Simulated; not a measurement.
## From formation energies to a reaction energy: Zn2SeS

The calculation used DFT PBE, scalar-relativistic, plane waves, PAW. All cells share a 420 eV cutoff and Γ-centred k meshes spaced at most about 0.3 Å⁻¹ (2π included). No spin polarisation.

The zero of energy is the elements' standard structures at the same level; no fitted shifts are applied.

All energies are static (0 K, no zero-point motion). The reference forms of S and Se are held partly by dispersion forces, which this level lacks.

A trial sheet of Zn2SeS (reached from: Janus sheet of the ZnS type; relaxed: layer group p3m1 (No. 69), a = 3.999 Å, b = 3.999 Å, γ = 120.0°, thickness 3.27 Å between the outermost nuclei) has a formation energy of -0.632 eV/atom. At its composition the lowest mixture among the elements and 4 reference phases computed alike (others may be missing) consists of these:

```
       phase             source  ΔE_f (eV/atom)
 ZnS (F-43m)                COD          -0.822
ZnSe (F-43m)  Materials Project          -0.713
```

Question: Write the balanced decomposition and find its energy per atom, per formula unit and per mole of formula units.

Answer: Balancing Zn, Se and S gives Zn2SeS → ZnS + ZnSe. The left side holds 4 atoms, and the products take 2/4 (ZnS) and 2/4 (ZnSe) of them. The mixture therefore lies at 2/4 × (-0.822) + 2/4 × (-0.713) = -0.768 eV/atom. The reaction energy is -0.768 − (-0.632) = -0.136 eV/atom. Times 4 atoms that is -0.544 eV per Zn2SeS, and times 96.485 it is -52 kJ per mole of Zn2SeS. Decomposition is downhill, so the trial structure is unstable against this mixture. The rivals are bulk phases, so the margin includes the cost of making a free sheet.
